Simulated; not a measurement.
Polymorphs of Ca2SnO3

Computed with an electronic-structure code, DFT PBE, scalar-relativistic, plane waves, PAW. Settings: cutoff 420 eV, Γ-centred meshes spaced at most about 0.3 Å⁻¹, and about 0.25 Å⁻¹ or finer for metals (2π included), Gaussian smearing. No spin polarisation.

Formation energies are uncorrected and refer to the elements' standard structures at the same level (O₂ as a molecule). The references include grey tin.

Temperature and zero-point effects are left out. The comparison covers the computed candidates alone. Kohn–Sham gaps at this level usually fall short of measured ones. The zero gap of P6/mmm at 17.6 Å³/atom may come from the functional, which often closes small gaps.

Invented guesses were relaxed alike, and ends that match in structure were merged. ΔE counts from the first row. Coordination counts O atoms around Ca and Sn (those within 1.25 times the shortest such distance or 1.15 times the sum of covalent radii, 1.27 where that leaves under three; a plus sign parts nearer from farther groups; the shortest distance is added where it exceeds 1.18 times the sum of covalent radii). The ends were matched against large subsets of the Crystallography Open Database and the Materials Project, so a missing match doesn't prove that a structure is unreported.

```tsv
#	reached from	type and space group	atoms	Å³/atom	coordination	ΔE (meV/atom)	gap on mesh (eV)	in databases
1	Li2PrO3 type (Cmmm)	Cmmm (No. 65)	6	16.9	Ca 1+4, Sn 6 from 2.4 Å	0	0.71	no match
2	YCo3B2 type (P6/mmm)	P6/mmm (No. 191)	6	16.4	Ca 6, Sn 12 from 3.4 Å	404	0.00	no match
3	random cell	P6/mmm (No. 191)	6	17.6	Ca 2+3, Sn 2	778	0.00	no match
4	random cell	P6/mmm (No. 191)	6	27.3	Ca 3, Sn 6 from 3.6 Å	1039	0.00	no match
```

The lowest: Space group Cmmm (No. 65), orthorhombic, a = 4.855 Å, b = 11.211 Å, c = 3.728 Å. Ca is surrounded by 1 O at 2.23 Å and 4 O at 2.43–2.48 Å; Sn has 6 O at 2.43–2.55 Å; around O on a site of symmetry mmm lie 2 Sn at 2.43 Å and 4 Ca at 2.48 Å; O on a site of symmetry m2m is surrounded by 1 Ca at 2.23 Å, 2 Ca at 2.43 Å and 2 Sn at 2.55 Å. Its energy over the elements is −2.093 eV/atom. Whether it is stable depends on the other phases of the system, which aren't compared here. An observed structure of this formula, if there is one, may be missing.

```cif
data_structure
_symmetry_space_group_name_H-M 'Cmmm'
_symmetry_Int_Tables_number 65
_cell_length_a 4.8553
_cell_length_b 11.2108
_cell_length_c 3.7276
_cell_angle_alpha 90.000
_cell_angle_beta 90.000
_cell_angle_gamma 90.000
_cell_volume 202.90
loop_
_atom_site_label
_atom_site_type_symbol
_atom_site_symmetry_multiplicity
_atom_site_Wyckoff_symbol
_atom_site_fract_x
_atom_site_fract_y
_atom_site_fract_z
_atom_site_occupancy
Ca1 Ca 4 j 0.00000 0.35368 0.50000 1
Sn1 Sn 2 a 0.00000 0.00000 0.00000 1
O1 O 2 b 0.50000 0.00000 0.00000 1
O2 O 4 j 0.00000 0.15508 0.50000 1
```

The second: Space group P6/mmm (No. 191), hexagonal, a = 6.058 Å, c = 3.094 Å. Ca is surrounded by 6 O at 2.33 Å, 2 Ca at 3.09 Å, 3 Ca at 3.50 Å and 3 Sn at 3.50 Å; around Sn lie 2 Sn at 3.09 Å, 12 O at 3.40 Å and 6 Ca at 3.50 Å; around O lie 4 Ca at 2.33 Å, 6 O at 3.03–3.09 Å and 4 Sn at 3.40 Å. Counting O atoms around Ca and Sn, the first has Ca 1+4, Sn 6 from 2.4 Å and the second has Ca 6, Sn 12 from 3.4 Å. Cells relaxed within their symmetry can be saddle points.

```cif
data_structure
_symmetry_space_group_name_H-M 'P 1'
_symmetry_Int_Tables_number 1
_cell_length_a 6.0576
_cell_length_b 6.0576
_cell_length_c 3.0942
_cell_angle_alpha 90.000
_cell_angle_beta 90.000
_cell_angle_gamma 120.000
_cell_volume 98.33
loop_
_atom_site_label
_atom_site_type_symbol
_atom_site_fract_x
_atom_site_fract_y
_atom_site_fract_z
_atom_site_occupancy
Ca1 Ca 0.33333 0.66667 0.00000 1
Ca2 Ca 0.66667 0.33333 0.00000 1
Sn1 Sn 0.00000 0.00000 0.00000 1
O1 O 0.50000 0.00000 0.50000 1
O2 O 0.50000 0.50000 0.50000 1
O3 O 0.00000 0.50000 0.50000 1
```

Some types were kept out of the candidates beforehand, so the set may lack a known form.
